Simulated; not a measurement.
Input

```yaml
crystal:
  lattice:
    - [3.9334963751, 0.0, 0.0]
    - [-1.9667481876, 3.4065077865, 0.0]
    - [0.0, 0.0, 4.9814631297]
  atoms:
    - { symbol: Se, position: [0.2480147508, 1.0, 0.3333333333] }
    - { symbol: Se, position: [0.0, 0.2480147508, 0.6666666667] }
    - { symbol: Se, position: [0.7519852492, 0.7519852492, 1.0] }
hamiltonian:
  xc: pbesol
  pseudopotentials:
    kind: paw
    paw:
      Se: "pseudopotentials/Se.paw"
basis:
  ecutwfc: 420
  fft_grid_basis: typed
kpoints:
  mp_grid: { grid: [8, 8, 6], shift: [0, 0, 0] }
magnetization:
  spin_polarized: false
scf:
  occupations: { method: fermi_dirac, width: 0.05 }
output:
  stress: true
```

Terminal output

```
Warning: the record states the generating functional pbe (its physics header spells it `PBE`), which answers neither for hamiltonian.xc's functional nor for the pbesol family's — results may be inconsistent (PPs are generated against a specific XC)
Engine: dft, x86_64-unknown-linux-gnu
Pseudopotentials: kind: paw
Pseudopotential: Se, paw, valence charge 16, recommended cutoff 420 eV (normal) 
Functional definition: PBEsol
  exchange = pbesol_x
  correlation = pbesol_c
Crystal: 3 atoms, lattice volume = 66.749 Å³
Basis set: ecut = 420 eV, 1313 PW (Γ)
Bands: 28, of which v1, the nominal top of the filled ones, is band 24 counted from 1 (23 counted from 0)
Symmetry: 6 space group operations
Space group: P3121 (ITA 152), of the structure as read, at distance tolerance 4.1e-5 Å
k-points: 50 of 384 (time reversal used)
Non-local potential: Se, projectors of the file, l = 0: 2, l = 1: 2, l = 2: 3, l = 3: 1
PAW form: soft (Blöchl's): semilocal exchange-correlation on the pseudo side does not see the compensation charge
PAW frozen core: Se, regenerated for the run's functional, and the local potential with it (the file was generated under x = pbe(κ = 0.804, μ = 0.2195149727645171), c = pbe(β = 0.06672455060314922))
PAW one-centre angular grid: Se, 590 points (default); XC on 64 Gauss nodes
Initial density: superposition of atomic densities (neutral atoms: chi_scale 0, normalization atom), corrected by the library's trained network
Initial wavefunctions: pseudopotential atomic-orbital guess
Functional: x = pbesol(κ = 0.804, μ = 0.12345679012345678), c = pbesol(β = 0.046)
SCF iter   1: F=—  HF=-16272.508558 eV  |F-HF|=—  |Δ(HF+E_count)|=         —  Δρ=2.87e-3  dr2=3.47e-3  ethr=1.77e-3  ⟨swp⟩=5.9  Hψ=5864  notcnv=0
SCF iter   2: F=—  HF=-16272.508287 eV  |F-HF|=—  |Δ(HF+E_count)|=   2.71e-4  Δρ=1.67e-3  dr2=1.25e-3  ethr=7.23e-6  ⟨swp⟩=2.1  Hψ=2997  notcnv=0
SCF iter   3: F=—  HF=-16272.508580 eV  |F-HF|=—  |Δ(HF+E_count)|=   2.93e-4  Δρ=2.70e-4  dr2=5.39e-5  ethr=2.60e-6  ⟨swp⟩=2.0  Hψ=1850  notcnv=0
SCF iter   4: F=—  HF=-16272.508621 eV  |F-HF|=—  |Δ(HF+E_count)|=   4.05e-5  Δρ=9.08e-5  dr2=6.31e-6  ethr=1.12e-7  ⟨swp⟩=2.0  Hψ=1833  notcnv=0
iter 5 did not close the SCF: its close was put off for the readings that it lacked (scf_convergence_deferred on its scf_iter line)
SCF iter   5: F=-16272.508626 eV  HF=-16272.508626 eV  |F-HF|=6.46e-8  |Δ(HF+E_count)|=   5.17e-6  Δρ=1.19e-5  dr2=7.10e-8  ethr=1.31e-8  ⟨swp⟩=2.0  Hψ=1850  notcnv=0
SCF iter   6: F=-16272.508626 eV  HF=-16272.508626 eV  |F-HF|=9.35e-9  |Δ(HF+E_count)|=   9.17e-8  Δρ=3.21e-6  dr2=4.49e-9  ethr=1.48e-10  ⟨swp⟩=3.0  Hψ=5964  notcnv=0
SCF 1 converged in 6 iterations: F = -16272.508626 eV  dr2 = 4.49e-9
SCF converged after 6 iterations
Free energy (F): -16272.508626 eV
Harris-Foulkes:  -16272.508626 eV  (|F-HF|=9.35e-9)
Internal energy: -16272.508607 eV  (E = F + TS)
E sigma→0 (E₀):  -16272.508616 eV
Entropy (-TS):   -0.000020 eV (-0.007 meV/atom)
Fermi energy:    10.332814 eV
--- Per-component energies (eV) ---
  E_band       = -1105.565975
  E_kinetic    = 355.648158
  E_local      = -6916.778699  (includes V_loc(G=0)·N_el)
  E_nonlocal   = -1773.805495
  E_hartree    = 3437.315946
  E_xc         = -310.589682
  E_vxc        = -294.962953  (∫ρ·V_xc dr)
  E_paw        = -5605.276428  (= ΣΔE_a)
  E_vpaw       = 649.698217  (= ΣTr[D̂ρ^β])
  E_aug_tail   = -0.001767  (compensation charges beyond the density's cutoff)
  E_ewald      = -5462.045992
  E_core_change = 3.025351  (= ΣΔE_core)
  E_smearing   = -0.000020  (= −TS)
  E_closure    = -0.000000  (closes the sum)
  Σ components = -16272.508626   (vs F -16272.508626, Δ=0.00e0)
--- Stress (GPa, compression-positive) ---
        5.647776      -0.000000       0.000000
       -0.000000       5.647776       0.000000
        0.000000       0.000000       8.920660
  P = ⅓ Tr σ = 6.7387 GPa (67.387 kbar)
```

The PBEsol equation of state behind this (3 atoms in its input) took 16 s of wall time on one thread (processor not recorded). The program was a development build.
